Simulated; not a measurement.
# LiLaO₂ (ordering on rocksalt): gap against strain (isotropic on every length)

LiLaO₂, ordered on the rocksalt lattice (R-3m) with 4 atoms a cell, relaxed with r2SCAN, then strained (isotropic on every length; changes of length per length, axes as in the cell below) with the atoms relaxed again within the symmetry that is left. Space group R-3m (No. 166), trigonal; conventional cell a = 3.631 Å, c = 15.116 Å, 14.38 Å³ an atom. Li is surrounded by 6 O at 2.46 Å; La is surrounded by 6 O at 2.43 Å; O is surrounded by 3 La at 2.43 Å and 3 Li at 2.46 Å. The cell comes from a prototype generator: it can be a known phase or a hypothetical one. Spin polarisation is off.

```xyz
4
Lattice="1.8155 1.0482 5.0388 -1.8155 1.0482 5.0388 0.0000 -2.0964 5.0388" Properties=species:S:1:pos:R:3 pbc="T T T"
Li    1.8155    1.0482    5.0388
La    0.0000    0.0000    7.5582
O     0.0000    0.0000    3.7434
O     0.0000    0.0000   11.3731
```

Gaps are the least over each mesh (PBE 8×8×8, r2SCAN 8×8×8, HSE06 6×6×6 when unstrained) and the special points, which keep their unstrained names; stress is the change from the unstrained cell, compression positive.

```csv
strain (%),"gap, PBE (eV)","gap, r2SCAN (eV)","gap, HSE06 (eV)","edges, HSE06","mean stress, r2SCAN (GPa)","energy rise, r2SCAN (meV/atom)"
-5.48,3.027,3.439,–,–,+18.47,113.1
-4.0,3.339,3.761,4.641,L → F,+12.28,57.8
0.0,4.045,4.485,5.384,L → F,0.00,0.0
+1.77,4.234,4.733,5.635,L → Γ,-3.84,9.7
+5.53,3.680,4.316,5.012,"(1/6, -1/2, -1/2) → Γ",-9.75,86.5
```

With HSE06 the edges change from L → F (indirect) to L → Γ (indirect) between 0.0 and +1.77 %. With PBE the edges change from L → F (indirect) to L → Γ (indirect) between 0.0 and +1.77 %.

Spin-orbit coupling is left out.

Wall time of the runs with 4 atoms in the input: PBE single point (5 runs), 1.4 to 2.7 s each; r2SCAN single point (5 runs), 3 to 5.7 s each; HSE06 single point (4 runs), 97 s to 2.2 min each. They ran on 4 threads of Arm Neoverse N1 or Arm Neoverse V1 (where recorded). Each time covers all that its run computed. Some hosts were shared, so the times are rough. The program was a development build.
